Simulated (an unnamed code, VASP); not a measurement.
## BeH2: VASP beside the unnamed code

```
Be H
1.0
     5.16218    2.98038    2.21590
    -5.16218    2.98038    2.21590
     0.00000   -5.96077    2.21590
Be H
6 12
Direct
  0.23428 0.50000 0.76572
  0.50000 0.76572 0.23428
  0.23428 0.76572 0.50000
  0.76572 0.50000 0.23428
  0.50000 0.23428 0.76572
  0.76572 0.23428 0.50000
  0.30135 0.69865 0.00000
  0.23452 0.58677 0.58677
  0.41323 0.41323 0.76548
  0.00000 0.30135 0.69865
  0.41323 0.76548 0.41323
  0.58677 0.58677 0.23452
  0.69865 0.00000 0.30135
  0.00000 0.69865 0.30135
  0.30135 0.00000 0.69865
  0.69865 0.30135 0.00000
  0.76548 0.41323 0.41323
  0.58677 0.23452 0.58677
```

Alike in both runs: task relaxation of cell and atoms; functional PBE; k mesh 6 × 6 × 6; occupations gaussian, width 0.02 eV; no spin polarisation.

|  | VASP | unnamed code |
| --- | --- | --- |
| version | VASP 6.6.1 | unnamed code |
| potentials or method | VASP PAW PBE potentials, release 64 (Be, H) | scalar-relativistic, plane waves, PAW |
| plane-wave cutoff (eV) | 600 | 420 |
| valence electrons in the cell | 24 | 24 |

```tsv
	VASP	unnamed code	unnamed code less VASP
gap on the k mesh at the Fermi level, each at its own relaxed structure (eV)	5.22	5.22	+0.005
relaxed volume (Å³/atom)	11.36	11.36	0.000
relaxed cell length with the largest relative difference (Å)	6.359	6.359	0.0000
```

Caveats: the relaxation stopped at its first step, so nothing moved. A k mesh can miss the band edges. Expect the measured gap to be larger: semilocal functionals such as PBE lack the derivative discontinuity.

Time and hardware:

- unnamed code: 22 s of wall time on 1 thread of an Arm Neoverse V1, started by `dft run input.yaml --threads 1 --pin off --max-ram 2560MiB --backend cpu --events-out ev --progress --plain --runs-dir out`.

Each time is that of a single run on a host shared with other jobs, which can slow it. The unnamed code's time covers its whole relaxation, of 2 steps. The unnamed code was a development build.
